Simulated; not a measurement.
# PbO: a single-point run

The task is a single-point run on PbO. The structure is shown as the input types it. The cell is built on a prototype (CsCl type) and needn't be the phase found in nature.

Method: density functional or hybrid calculation with the settings of its input, plane waves (as first typed).

4 further runs of the same task are left out: 4 that didn't finish.

## 1. The structure to begin with

The structure is cubic, space group Pm-3m (No. 221). Conventional cell: a = 3.179 Å, b = 3.179 Å, c = 3.179 Å, α = 90.00°, β = 90.00°, γ = 90.00°. Around Pb (site symmetry m-3m) lie 8 O at 2.75 Å. O (site symmetry m-3m) is surrounded by 8 Pb at 2.75 Å.

Coordinates:

```cif
data_structure
_symmetry_space_group_name_H-M 'Pm-3m'
_symmetry_Int_Tables_number 221
_cell_length_a 3.1794
_cell_length_b 3.1794
_cell_length_c 3.1794
_cell_angle_alpha 90.000
_cell_angle_beta 90.000
_cell_angle_gamma 90.000
_cell_volume 32.14
loop_
_atom_site_label
_atom_site_type_symbol
_atom_site_symmetry_multiplicity
_atom_site_Wyckoff_symbol
_atom_site_fract_x
_atom_site_fract_y
_atom_site_fract_z
_atom_site_occupancy
Pb1 Pb 1 a 0.00000 0.00000 0.00000 1
O1 O 1 b 0.50000 0.50000 0.50000 1
```

## 2. Input and run

input.yaml

```yaml
crystal:
  lattice:
    - [3.1793716484, 0.0, 0.0]
    - [0.0, 3.1793716484, 0.0]
    - [0.0, 0.0, 3.1793716484]
  atoms:
    - { symbol: Pb, position: [0.0, 0.0, 0.0] }
    - { symbol: O, position: [0.5, 0.5, 0.5] }
kpoints:
  mp_grid: { grid: [6, 6, 6] }
hamiltonian:
  xc: pbe
scf:
  occupations: { method: gaussian, width: 4 }
  n_extra_bands: 4
output:
  forces: true
  stress: true
  eigenvalues: true
```

The run is started by

```bash
$ dft run input.yaml --threads 4 --pin off --max-ram 3686MiB --backend cpu --events-out ev --progress --plain --runs-dir out
```

What happens when this is run?

The program finished normally. It gives a pressure of 20 GPa, which is large; a structure far from rest gives such values too, whatever the setting.

Look at the input: scf.occupations.method is gaussian; scf.occupations.width is 4. The width is far wider than usual, so occupations near the Fermi level are blurred and the entropy term grows.

To check: delete scf.occupations.width (the default then holds) and set scf.occupations.method to fixed.

Of two timed runs behind this (inputs of 2 atoms), the shorter needed 0.34 s of wall time and the longer 0.43 s, on 4 threads of Arm Neoverse V1. For example: PBE single point, 0.34 s. The hosts were shared, so the times are rough. The program was a development build.
